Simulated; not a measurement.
# How far is this LiInF4 from the hull?

Level of theory: DFT PBE, scalar-relativistic, plane waves, PAW. Settings: cutoff 420 eV, Γ-centred meshes spaced at most about 0.3 Å⁻¹ (2π included), Gaussian smearing. No spin polarisation.

Formation energies are uncorrected and refer to the elements' standard structures at the same level (F₂ as a molecule).

Temperature and zero-point effects are left out.

The competitors are the elements and 12 reference phases of this chemical system (from databases or known types, among them InF3, Li13In3, Li2In, Li3In, Li3In2, Li5In4, LiF, LiF3), relaxed at the same level; other known phases may be missing.

The candidate was reached from: a relaxed cell, shaken at random and relaxed again.

Space group P2_1/m (No. 11). a = 3.658 Å, b = 7.504 Å, c = 5.500 Å, α = 90.00°, β = 108.49°, γ = 90.00°
```csv
atom,site,symmetry,x,y,z
Li,2e,m,0.1954,0.7500,0.4094
In,2b,-1,0.5000,0.0000,0.0000
F,2e,m,0.6213,0.7500,0.2511
F,2e,m,0.6119,0.2500,0.2282
F,4f,1,0.8848,0.0138,0.7613
```

Question: Where does it stand against these competitors?

Answer: Not the lowest form: another structure of the same formula lies lower. Its formation energy is -2.592 eV/atom. The lowest competing phase at this composition is this:

```csv
phase,space group,source,share of atoms,ΔE_f (eV/atom)
LiInF4,Pbcn (No. 60),Materials Project,1.0000,-2.657
```

The candidate lies 65 meV/atom above this phase. The candidate matches no cell in the subsets of the Crystallography Open Database and the Materials Project at hand. Checks: imaginary modes on a 2×1×1 q mesh (to 75i cm⁻¹). So it is a saddle point, neither stable nor metastable.
